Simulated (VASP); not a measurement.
## VASP 6.6.1 run: Na2S

INCAR

```
BMIX = 0.0001
IBRION = -1
ISMEAR = -1
ENCUT = 520
NBANDS = 17
AMIX = 0.2
LASPH = .TRUE.
PREC = Accurate
NSW = 0
EDIFF = 1E-7
SIGMA = 0.02
NELM = 120
ISYM = 3
GGA = PE
ISIF = 2
LCHARG = .FALSE.
LREAL = .FALSE.
LWAVE = .FALSE.
```

KPOINTS

```
KPOINTS created by Atomic Simulation Environment
0
Gamma
8 8 8
0 0 0
```

POSCAR

```
S  Na
 1.0000000000000000
     0.0000000000000000    3.2391552886000001    3.2635710319000002
     3.2391552886000001    0.0000000000000000    3.2635710319000002
     3.2391552886000001    3.2391552886000001    0.0000000000000000
 S   Na
   1   2
Cartesian
  0.0000000000000000  0.0000000000000000  0.0000000000000000
  1.6195776443000001  1.6195776443000001  1.6317855159500001
  4.8587329329000006  4.8587329329000006  4.8953565478500014
```

The recommended PBE PAW datasets give the neutral cell 20 valence electrons.

Command

```
mpirun -np 1 vasp_std
```

Task: Predict the outcome of this run.

Result: VASP stopped with an error.

OSZICAR

```
N       E                     dE             d eps       ncg     rms          rms(c)
DAV:   1     0.148702443096E+03    0.14870E+03   -0.10321E+04  2007   0.123E+03
DAV:   2     0.540178543485E+00   -0.14816E+03   -0.14317E+03  2160   0.325E+02
DAV:   3    -0.106188432589E+02   -0.11159E+02   -0.11100E+02  2505   0.888E+01
DAV:   4    -0.108097438617E+02   -0.19090E+00   -0.19074E+00  2414   0.125E+01
DAV:   5    -0.108136914958E+02   -0.39476E-02   -0.39472E-02  2700   0.178E+00
```

Standard output (part)

```
POSCAR found type information on POSCAR S Na
 POSCAR found :  2 types and       3 ions
 LDA part: xc-table for (Slater+PW92), standard interpolation
 POSCAR, INCAR and KPOINTS ok, starting setup
 WAVECAR not read
 entering main loop
|                     _     ____    _    _    _____     _                     |
|                    | |   | |_) | | |  | | | |  __    | |                    |
|                    |_|   |  _ <  | |  | | | | |_ |   |_|                    |
|                     _    | |_) | | |__| | | |__| |    _                     |
|     internal error in CHECK_FULL_KPOINTS: KPOINTS_FULL not properly         |
|     initialised                                                             |
|     If you are not a developer, you should not encounter this problem.      |
|     Please submit a bug report.                                             |
```

Time and hardware: the VASP run behind this (3 atoms in its input) lasted 18 s of wall time on one MPI rank of Intel Xeon Platinum 8488C. The host was shared with other jobs.
